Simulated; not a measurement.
# ¹⁷O NMR of the central transition in LiNbZnO₄

Cell: an entry of the Crystallography Open Database (COD) whose atoms were relaxed with PBE, the cell held.

```cif
data_LiNbZnO4
_symmetry_space_group_name_H-M 'P4_322'
_symmetry_Int_Tables_number 95
_cell_length_a 6.0804
_cell_length_b 6.0804
_cell_length_c 8.3988
_cell_angle_alpha 90.000
_cell_angle_beta 90.000
_cell_angle_gamma 90.000
loop_
_atom_site_label
_atom_site_type_symbol
_atom_site_symmetry_multiplicity
_atom_site_Wyckoff_symbol
_atom_site_fract_x
_atom_site_fract_y
_atom_site_fract_z
Li Li 4 a 0.2179 0.0000 0.2500
Nb Nb 4 b 0.5000 0.2133 0.0000
Zn Zn 4 c 0.2581 0.2581 0.6250
O13 O 8 d 0.2619 0.0171 0.9979
O21 O 8 d 0.2651 0.4818 0.0162
```

One atom of each set is listed.

Level of theory: DFT, PBE, plane waves and PAW, scalar-relativistic, 550 eV cutoff, Γ-centred 4×4×3 k-points, Fermi–Dirac smearing 0.02 eV.

¹⁷O has I = 5/2 and Q = -25.58 mb (Pyykkö 2018); at 7.05 T its Larmor frequency is ν₀ = 40.7 MHz. Only the quadrupole interaction is simulated: positions count from each site's isotropic chemical shift, and J coupling is left out, as are shift anisotropy and dipolar coupling, which fast spinning averages.

(1) Give C_Q, η, the quadrupolar product P_Q = |C_Q|(1 + η²/3)^½, the second-order isotropic shift and the breadth of the pattern (fast magic-angle spinning) for each O site.

Results:

(1) 

```json
{"site": "O13", "first shell": "1 Nb at 1.88 Å, 1 Zn at 1.97 Å, 2 Li at 2.01–2.14 Å", "C_Q (MHz)": "-2.60", "η": "0.52", "P_Q (MHz)": "2.71", "δ_QIS (ppm)": "-26.6", "breadth (kHz)": "2.52"}
{"site": "O21", "first shell": "1 Zn at 1.98 Å, 2 Nb at 1.99–2.17 Å, 1 Li at 2.28 Å", "C_Q (MHz)": "-2.53", "η": "0.27", "P_Q (MHz)": "2.56", "δ_QIS (ppm)": "-23.8", "breadth (kHz)": "2.21"}
```

δ_QIS = −(ν_Q²/30ν₀²)[I(I+1) − 3/4](1 + η²/3) × 10⁶ ppm with ν_Q = 3|C_Q|/[2I(2I−1)]; it falls as 1/B₀² in ppm, and the breadth as 1/B₀ in kHz.

At O21 V_zz points along its one bond to Zn (within 7°).

Without spin–orbit coupling (the program notes it for Nb) the gradients can shift by some per cent, and by up to a factor of two, as the program warns.

Timing: the run behind this (28 atoms in its input) took 52 s (wall time) on one thread of Intel Xeon 6975P-C (Granite Rapids). Command: `dft run input.yaml --threads 1 --pin off --max-ram 3072MiB --backend cpu --events-out ev --progress --plain --runs-dir out`. The host was shared, so the time is rough. The program was a development build.
